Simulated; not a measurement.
What settings do to one calculation: Cr started on a Ga site in chalcopyrite AgGaS2, 16 atoms, charge +1

unnamed code (PAW, plane waves), atoms fixed. The base input:

```yaml
crystal:
  lattice:
    - [5.652092, 0.000001, -0.000013]
    - [0.000001, 5.652092, -0.000013]
    - [-0.000023, -0.000023, 10.495578]
  atoms:
    - { symbol: Ag, position: [0.006357, 0.014858, 0.003207] }
    - { symbol: Ag, position: [0.011533, 0.484710, 0.261295] }
    - { symbol: Ag, position: [0.495868, 0.979931, 0.747127] }
    - { symbol: Ag, position: [0.485843, 0.488951, 0.497620] }
    - { symbol: Ga, position: [0.014861, 0.994146, 0.501301] }
    - { symbol: Ga, position: [0.511090, 0.507063, 0.977818] }
    - { symbol: Ga, position: [0.020247, 0.498257, 0.768229] }
    - { symbol: Cr, position: [0.527345, 0.978632, 0.241511] }
    - { symbol: S, position: [0.267842, 0.258635, 0.126100] }
    - { symbol: S, position: [0.211430, 0.255338, 0.639868] }
    - { symbol: S, position: [0.709429, 0.744204, 0.131674] }
    - { symbol: S, position: [0.722590, 0.205703, 0.367554] }
    - { symbol: S, position: [0.242515, 0.763209, 0.369172] }
    - { symbol: S, position: [0.272581, 0.718645, 0.874028] }
    - { symbol: S, position: [0.775824, 0.766227, 0.620054] }
    - { symbol: S, position: [0.745984, 0.272643, 0.872954] }
kpoints:
  mp_grid: { grid: [2, 2, 2], shift: [0.5, 0.5, 0.5] }
hamiltonian:
  xc: pbesol
total_charge: 1
scf:
  occupations: { method: fermi_dirac, width: 0.01 }
output:
  forces: true
  eigenvalues: true
  populations: true
  charged_corrections: { epsilon: 9 }
```

Command:

```sh
dft run in.yaml --threads 7 --pin off --max-ram 13300MiB --runs-dir r --events-out ev --progress --plain
```

It converged in 17 iterations and 4.3 s of wall time on 7 threads of a Neoverse-V2 processor, on a host shared with other runs; peak host memory 1.2 GiB; largest force component 3.24 eV/Å. The cutoff was the default, 420 eV. The base isn't a converged reference: it has few k points, and its atoms are unrelaxed. Each run below changes the keys shown and caps the iterations.

| run | changed | ending | iterations | free energy less the base (meV per atom) | rms change of forces (eV/Å) | change of pressure (GPa) | wall time (s, shared host) |
| --- | --- | --- | --- | --- | --- | --- | --- |
| 1 | occupations gaussian, max_iter 90 | converged | 18 | 0.3 | 0.009 | – | 3.8 CPU |
| 2 | dispersion d3bj, dr2_threshold 0.001, max_iter 70 | converged | 10 | other zero | 0.005 | – | 3.6 CPU |
| 3 | occupations fixed, max_iter 90 | converged | 20 | 0.4 | 0.011 | – | 4.3 CPU |
| 4 | mixing algorithm broyden, max_iter 50, total_charge 3 | converged | 16 | other zero | 0.392 | – | 4.1 CPU |
| 5 | initial_magnetization 8, max_iter 100 | converged | 14 | -47.8 | 0.266 | – | 9.8 CPU |
| 6 | dr2_threshold 0.0001, width 2.0 eV, max_iter 90 | converged | 8 | -2931.9 | 0.947 | – | 9.6 CPU |
| 7 | max_iter 90 | converged | 17 | 0.0 | 0.000 | – | 4.1 CPU |
| 8 | mixing algorithm anderson, mixing beta 0.1, max_iter 60 | converged | 31 | 0.0 | 0.000 | – | 6.4 CPU |

«Other zero»: another functional, charge or dispersion term moves the zero of energy, so the difference says nothing of accuracy.

Which changes leave the result alone, and which of the same physical model moves the forces most?

The forces move by under 0.002 eV/Å in runs 7, 8. Run 6 (dr2_threshold 0.0001, width 2.0 eV, max_iter 90) moves them most among the runs with the same functional, charge and dispersion term, by 0.947 eV/Å.
